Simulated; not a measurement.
A relaxation computed with an electronic-structure code, from input to last step.

```yaml
crystal:
  lattice:
    - [0.0, 2.9408057802, 2.9408057802]
    - [2.9408057802, 0.0, 2.9408057802]
    - [2.9408057802, 2.9408057802, 0.0]
  atoms:
    - { symbol: Hf, position: [0.25, 0.25, 0.25] }
    - { symbol: Hf, position: [0.75, 0.75, 0.75] }
    - { symbol: Rh, position: [0.0, 0.0, 0.0] }
basis:
  ecutwfc: 420
kpoints:
  mp_grid: { grid: [6, 6, 6] }
hamiltonian:
  xc: pbe
scf:
  occupations: { method: gaussian, width: 0.1 }
  lower_state_search: "off"
output:
  forces: true
  stress: true
  eigenvalues: true
relax:
  adjacent_minimum: "off"
  f_tol: 0.04
  max_steps: 70
  cell: { stress_tol: 0.4 }
```

```bash
dft run input.yaml --threads 1 --pin off --max-ram 2560MiB --backend cpu --events-out ev --progress --plain --runs-dir out
```

Theory: DFT PBE, scalar-relativistic, plane waves, PAW.

Of 6 frames 6 are shown, positions in Å and forces in eV/Å; the SCF threshold varies from step to step. Steps run on the plane waves of an earlier cell, with a Pulay correction in the pressure. The basis is chosen afresh for the last frame, the zero of the energies, and at times for earlier ones too; energy and pressure step there, also at an unchanged geometry. Here that happened at step 6 (-5 meV/atom, 0.3 GPa); the frames before carry an error of that size.

```xyz
3
Lattice="0.0000 2.9408 2.9408 2.9408 0.0000 2.9408 2.9408 2.9408 0.0000" Properties=species:S:1:pos:R:3:forces:R:3 pbc="T T T" step=1 free_energy_over_end_meV_per_atom=655.62 pressure_GPa=53.93
Hf    1.4704    1.4704    1.4704    0.0000    0.0000    0.0000
Hf    4.4112    4.4112    4.4112    0.0000    0.0000    0.0000
Rh    0.0000    0.0000    0.0000    0.0000    0.0000    0.0000
3
Lattice="0.0000 3.0842 3.0842 3.0842 0.0000 3.0842 3.0842 3.0842 0.0000" Properties=species:S:1:pos:R:3:forces:R:3 pbc="T T T" step=2 free_energy_over_end_meV_per_atom=109.37 pressure_GPa=17.28
Hf    1.5421    1.5421    1.5421    0.0000    0.0000    0.0000
Hf    4.6263    4.6263    4.6263    0.0000    0.0000    0.0000
Rh    0.0000    0.0000    0.0000    0.0000    0.0000    0.0000
3
Lattice="0.0000 3.1622 3.1622 3.1622 0.0000 3.1622 3.1622 3.1622 0.0000" Properties=species:S:1:pos:R:3:forces:R:3 pbc="T T T" step=3 free_energy_over_end_meV_per_atom=12.05 pressure_GPa=4.13
Hf    1.5811    1.5811    1.5811    0.0000    0.0000    0.0000
Hf    4.7433    4.7433    4.7433    0.0000    0.0000    0.0000
Rh    0.0000    0.0000    0.0000    0.0000    0.0000    0.0000
3
Lattice="0.0000 3.1884 3.1884 3.1884 0.0000 3.1884 3.1884 3.1884 0.0000" Properties=species:S:1:pos:R:3:forces:R:3 pbc="T T T" step=4 free_energy_over_end_meV_per_atom=4.82 pressure_GPa=0.50
Hf    1.5942    1.5942    1.5942    0.0000    0.0000    0.0000
Hf    4.7827    4.7827    4.7827    0.0000    0.0000    0.0000
Rh    0.0000    0.0000    0.0000    0.0000    0.0000    0.0000
3
Lattice="0.0000 3.1922 3.1922 3.1922 0.0000 3.1922 3.1922 3.1922 0.0000" Properties=species:S:1:pos:R:3:forces:R:3 pbc="T T T" step=5 free_energy_over_end_meV_per_atom=4.75 pressure_GPa=0.00
Hf    1.5961    1.5961    1.5961    0.0000    0.0000    0.0000
Hf    4.7884    4.7884    4.7884    0.0000    0.0000    0.0000
Rh    0.0000    0.0000    0.0000    0.0000    0.0000    0.0000
3
Lattice="0.0000 3.1922 3.1922 3.1922 0.0000 3.1922 3.1922 3.1922 0.0000" Properties=species:S:1:pos:R:3:forces:R:3 pbc="T T T" step=6 free_energy_over_end_meV_per_atom=0.00 pressure_GPa=0.32
Hf    1.5961    1.5961    1.5961    0.0000    0.0000    0.0000
Hf    4.7884    4.7884    4.7884    0.0000    0.0000    0.0000
Rh    0.0000    0.0000    0.0000    0.0000    0.0000    0.0000
```

The start puts this composition into another compound's structure type, which needn't suit it. At the end the space group is Fm-3m (tolerance 0.05 Å).

Time: 15 s on 1 thread of Arm Neoverse V2, with other jobs on the host, peak memory 0.36 GiB.

The k mesh is coarse. Spin–orbit coupling is left out, which can shift energies with elements as heavy as these.